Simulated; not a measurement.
All numbers below come from DFT PBE, scalar-relativistic, plane waves, PAW. Settings: cutoff 420 eV, Γ-centred meshes spaced at most about 0.3 Å⁻¹, and about 0.25 Å⁻¹ or finer for metals (2π included), Gaussian smearing. No spin polarisation in the final relaxations.

These are static total energies at zero pressure.

Two forms of CdHgTe₂ were relaxed alike.

A.

Space group R-3m:H (No. 166). a = 4.341 Å, b = 4.341 Å, c = 21.274 Å, α = 90.00°, β = 90.00°, γ = 120.00°
```
atom  site  symmetry       x       y       z
  Cd    3a       -3m  0.0000  0.0000  0.0000
  Hg    3b       -3m  0.6667  0.3333  0.8333
  Te    6c        3m  0.3333  0.6667  0.9186
```

B.

Space group P3m1 (No. 156). a = 4.688 Å, b = 4.688 Å, c = 7.684 Å, α = 90.00°, β = 90.00°, γ = 120.00°
```json
{"atom": "Cd", "site": "1b", "symmetry": "3m.", "x": "0.3333", "y": "0.6667", "z": "0.9994"}
{"atom": "Hg", "site": "1c", "symmetry": "3m.", "x": "0.6667", "y": "0.3333", "z": "0.5005"}
{"atom": "Te", "site": "1b", "symmetry": "3m.", "x": "0.3333", "y": "0.6667", "z": "0.3741"}
{"atom": "Te", "site": "1c", "symmetry": "3m.", "x": "0.6667", "y": "0.3333", "z": "0.8761"}
```

**Question.** Which form is favoured at zero pressure, and by what margin per atom?

**Answer.** B is lower, by 167 meV/atom. A has Cd and Hg ordered on rock salt sites, space group R-3m (No. 166), 28.9 Å³/atom and no gap on its mesh; B has Cd and Hg ordered on wurtzite sites, space group P3m1 (No. 156), 36.6 Å³/atom and no gap. Counting Te atoms around Cd and Hg (those within 1.25 times the shortest such distance or 1.15 times the sum of covalent radii), A has Cd 6, Hg 6 and B has Cd 4, Hg 4. The lower one is the more open, so pressure narrows the difference. In A, Cd is surrounded by 6 Te at 3.05 Å; Hg has 6 Te at 3.09 Å; Te has 3 Cd at 3.05 Å and 3 Hg at 3.09 Å. In B, Cd has 4 Te at 2.87–2.88 Å; around Hg lie 4 Te at 2.88–2.89 Å; Te on its first site is surrounded by 3 Hg at 2.88 Å and 1 Cd at 2.88 Å; 1 more site not described. Both come from invented guesses. A third cell relaxed alike, in P-4m2, lies 5 meV/atom below the lower of the two.

Spin–orbit coupling, which can matter for Hg and Te, is left out. Cells relaxed within their symmetry can be saddle points.

Fourfold coordination is clearly preferred to sixfold here, by 167 meV/atom. Cd and Hg each contribute two valence s electrons and Te six, giving the four electrons per atom that fill sp³ bonding states. With only a modest electronegativity difference, these directional bonds outweigh the electrostatic gain of the denser rock salt arrangement, whose Cd–Te and Hg–Te contacts are all longer. Cd and Hg have nearly the same bond lengths in B, so their ordering should cost little strain.

B is not the lowest cell computed, however. The P-4m2 cell lies 5 meV/atom below it and is probably an ordered zinc blende variant, which would fit the zinc blende structure of both CdTe and HgTe. Such a small difference is typical of a change in tetrahedral stacking.

The missing gap in B is doubtful, since zinc blende alloys of this composition are narrow-gap semiconductors. PBE probably places the Hg s-derived conduction state too low relative to the Te p valence states. Whether the ordered compound resists separation into CdTe and HgTe remains open.

Cost: 3 of the runs behind this (PBE cell relaxation; inputs of 4 atoms) took 1.7 to 2.2 min of wall time each, on one thread of Intel Xeon 6975P-C (Granite Rapids). Launch command: `dft run input.yaml --threads 1 --pin off --max-ram 2560MiB --backend cpu --events-out ev --progress --plain --runs-dir out`. The hosts were shared, and the program was a development build.
